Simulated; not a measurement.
## GdSe in the NiAs-type structure

Level of theory: DFT, PBE, scalar-relativistic, collinear spin; plane waves to 420 eV with PAW datasets, 10×10×6 k-mesh, Gaussian smearing of 0.05 eV; PAW files: the program's generated set soft_2.

```
Gd Se
1.0
     4.05196    0.00000    0.00000
    -2.02598    3.50910    0.00000
     0.00000    0.00000    7.24745
Gd Se
2 2
Direct
  0.00000 0.00000 0.00000
  0.00000 0.00000 0.50000
  0.33333 0.66667 0.25000
  0.66667 0.33333 0.75000
```

The start was a prototype's sites filled with these elements. The Crystallography Open Database lists the compound in space group Fm-3m (rock salt), so this is a trial structure.

Magnetic state: antiferromagnetic, site spin moments Gd 6.92, -6.92 μB.

The geometry was relaxed with PBE and stays fixed; the gap of the first row includes a band path, the others are on their meshes. A negative pressure means that the level wants a smaller cell.

```json
{"level": "PBE", "k-mesh": "10×10×6", "gap (eV)": "metal", "P (GPa)": "0.0", "largest spin moment (μB)": "6.92", "f electrons (Löwdin)": "7.22"}
```

(1) Give the gap, the largest spin moment and the pressure for PBEsol (10×10×6).

Answer:

(1) Gap zero (metallic), pressure -3.4 GPa, largest spin moment 6.91 μB.

**Reading the ladder.**

To first order a pressure P at this geometry moves the equilibrium volume by ΔV/V ≈ P/B0, with B0 = 63 GPa from PBE's equation of state: PBEsol −3.39/63.0 = −5.4 %, about 24.4 Å³/atom (from 25.76). These are estimates, not relaxations.

No row holds spin–orbit coupling, which matters for elements this heavy.

Without a U the 4f levels of Gd lie too near the Fermi level, so their share of the states there, and what hangs on it, is overstated. The run wasn't fully tested for a lower electronic state.

Pressures are a third of the stress tensor's trace.

Timing: 8 of the runs behind this (inputs of 4 atoms) took 28 s to 2 min of wall time each (median 98 s), on 2 threads of Arm Neoverse V2. For example: PBEsol single point, 28 s; PBE fixed-volume relaxation (6 runs), 83 s to 1.9 min each. Launch command: `dft run input.yaml --threads 2 --pin off --max-ram 2662MiB --backend cpu --events-out ev --progress --plain --runs-dir out`. This isn't a like-for-like benchmark. The hosts were shared, so the times are rough. The program was a development build.
